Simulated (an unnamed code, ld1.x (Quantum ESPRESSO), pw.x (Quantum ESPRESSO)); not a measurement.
Equation-of-state test of one ultrasoft potential (cerium)

* Element: cerium
* Generator: ld1.x (Quantum ESPRESSO) 7.5
* Type: ultrasoft
* Functional: PBEsol
* Relativity: scalar-relativistic
* Frozen core: [Kr] 4d10
* Valence charge: 12
* Reference configuration: 4f1 5s2 5p6 5d1 6s2 6p0
* Partial waves: 5s (bound): rcut 1.95, rcutus 2.15 bohr; 6s (bound): rcut 1.95, rcutus 2.15 bohr; 5p (bound): rcut 2.85, rcutus 3.70 bohr; 6p (bound, empty): rcut 2.85, rcutus 3.70 bohr; 5d (bound): rcut 2.15, rcutus 2.70 bohr; 5d channel at 0.8 Ry: rcut 2.15, rcutus 2.70 bohr; 4f (bound): rcut 1.50, rcutus 1.60 bohr; 4f channel at 0.05 Ry: rcut 1.50, rcutus 1.60 bohr
* Local potential: all-electron potential smoothed inside 3.40 bohr (lloc = -1)
* Core correction: a·sin(br)/r model core inside 0.92 bohr
* Augmentation charge: PSQ, inside the norm-conserving radii

Crystal test: sc Ce in pw.x 7.5, no spin, 11³ k-points, Fermi–Dirac smearing 0.01 Ry, cutoffs 85/680 Ry. The lattice is a test structure that the element need not adopt, and mesh and smearing are coarse. Spin polarisation and strong correlation are left out, which matters for this element.

pw.x input:

```
&control
  calculation='scf', prefix='x', pseudo_dir='./', outdir='./tmp', tstress=.true., disk_io='none'
/
&system
  ibrav=0, nat=1, ntyp=1, ecutwfc=85, ecutrho=680, nbnd=14,
  occupations='smearing', smearing='fd', degauss=0.01
/
&electrons
  conv_thr=1e-09, mixing_beta=0.4, electron_maxstep=70
/
ATOMIC_SPECIES
Ce 1.0 Ce.UPF
CELL_PARAMETERS angstrom
  2.86249770 0.00000000 0.00000000
  0.00000000 2.86249770 0.00000000
  0.00000000 0.00000000 2.86249770
ATOMIC_POSITIONS crystal
Ce 0.0000 0.0000 0.0000
K_POINTS automatic
11 11 11 0 0 0
```

```bash
pw.x < Ce.scf.in > Ce.scf.out
```

How does the run end?

It converges; the pressure is 1.89 GPa against -1.40 GPa from all-electron LAPW. The largest radius (3.70 bohr) exceeds half the bond length (2.70 bohr), so the spheres overlap, which is one possible source of error among others. This is a poor potential for the solid. Atomic configuration tests: test run stopped at test 2 of 7 (negative rho). The log shows:

```
     scf convergence threshold =      1.0E-09
     Exchange-correlation= PBESOL
     number of k points=    56  Fermi-Dirac smearing, width (Ry)=  0.0100
     iteration #  1     ecut=    85.00 Ry     beta= 0.40
     total energy              =    -113.58216809 Ry
     estimated scf accuracy    <       0.86738040 Ry
     iteration #  2     ecut=    85.00 Ry     beta= 0.40
     total energy              =    -113.62225057 Ry
     estimated scf accuracy    <       4.36778794 Ry
     iteration #  3     ecut=    85.00 Ry     beta= 0.40
     total energy              =    -113.97930188 Ry
     estimated scf accuracy    <       0.01140101 Ry
     iteration #  4     ecut=    85.00 Ry     beta= 0.40
     total energy              =    -113.98417625 Ry
     estimated scf accuracy    <       0.01903297 Ry
     [... 6 iterations left out ...]
     iteration # 11     ecut=    85.00 Ry     beta= 0.40
     total energy              =    -113.98748708 Ry
     estimated scf accuracy    <          4.8E-09 Ry
     iteration # 12     ecut=    85.00 Ry     beta= 0.40
     total energy              =    -113.98748708 Ry
     estimated scf accuracy    <          3.6E-09 Ry
     iteration # 13     ecut=    85.00 Ry     beta= 0.40
     total energy              =    -113.98748708 Ry
     estimated scf accuracy    <          3.2E-09 Ry
     iteration # 14     ecut=    85.00 Ry     beta= 0.40
     the Fermi energy is    17.1953 ev
!    total energy              =    -113.98748708 Ry
     estimated scf accuracy    <          2.7E-10 Ry
     smearing contrib. (-TS)   =      -0.01679053 Ry
     The total energy is F=E-TS. E is the sum of the following terms:
     one-electron contribution =       0.29370375 Ry
     hartree contribution      =       9.69367279 Ry
     xc contribution           =     -48.42740069 Ry
     ewald contribution        =     -75.53067239 Ry
     convergence has been achieved in  14 iterations
          total   stress  (Ry/bohr**3)                   (kbar)     P=       18.87
     Message from routine punch:
     Nothing written, as per user request (disk_io='none')
```

One of the runs behind this needed 1.8 s on one thread of Arm Neoverse V1. The host was shared, so the time is rough.
